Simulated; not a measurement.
MgSe:

```
Mg Se
1.0
     4.49026    0.00000    0.00000
    -2.24513    3.88868    0.00000
     0.00000    0.00000    2.75881
Mg Se
1 1
Direct
  0.00000 0.00000 0.00000
  0.66667 0.33333 0.50000
```

The cell was built by a generator and needn't be a form met in nature.

| Item | Value |
| --- | --- |
| Program | unnamed code |
| Task | relaxation of cell and atoms |
| Functional | PBE |
| Potentials or basis | built-in PAW |
| Cutoff | 420 eV (not typed: the program's choice for these potentials) |
| k mesh | 7 × 7 × 10 |
| Occupations | fermi-dirac, width 0.05 eV |
| Spin | no spin polarisation |

At the start: volume 24.09 Å³/atom.

Task: Where does the relaxation end?

Result: It ends after 13 steps and the volume is 21.87 Å³/atom (-9.2 %); space group P-6m2 (No. 187, to 0.05 Å).

Step by step:
| step | energy change (eV) | largest force (eV/Å) | volume (Å³) |
| --- | --- | --- | --- |
| 1 | 0.0000 | 0.0000 | 48.17 |
| 2 | -0.1502 | 0.0000 | 49.36 |
| 3 | -0.4293 | 0.0000 | 49.37 |
| 4 | -0.7341 | 0.0000 | 48.56 |
| 5 | -1.0598 | 0.0000 | 46.77 |
| 6 | -1.2450 | 0.0000 | 43.25 |
| 7 | -1.2544 | 0.0000 | 43.77 |
| 8 | -1.2549 | 0.0000 | 43.43 |
| 9 | -1.2549 | 0.0000 | 43.50 |
| 10 | -1.2664 | 0.0000 | 43.50 |
| 11 | -1.2673 | 0.0000 | 43.71 |
| 12 | -1.2673 | 0.0000 | 43.74 |
| 13 | -1.2673 | 0.0000 | 43.74 |

Final structure:
```
CELL_PARAMETERS angstrom
3.80647 0.00000 0.00000
-1.90324 3.29650 0.00000
0.00000 0.00000 3.48573
ATOMIC_POSITIONS crystal
Mg 0.00000 0.00000 0.00000
Se 0.66667 0.33333 0.50000
```

Caveat: the plane-wave basis is chosen anew once the cell has moved, so the energies of steps on either side of that aren't comparable.

The PBE cell relaxation behind this (2 atoms in its input) took 33 s of wall time on 2 threads of Arm Neoverse V1, with a peak memory of 0.36 GiB. Launch command: `dft run input.yaml --threads 2 --pin off --max-ram 5632MiB --backend cpu --events-out ev --progress --plain --runs-dir out`. The host was shared with other jobs. The program was a development build.
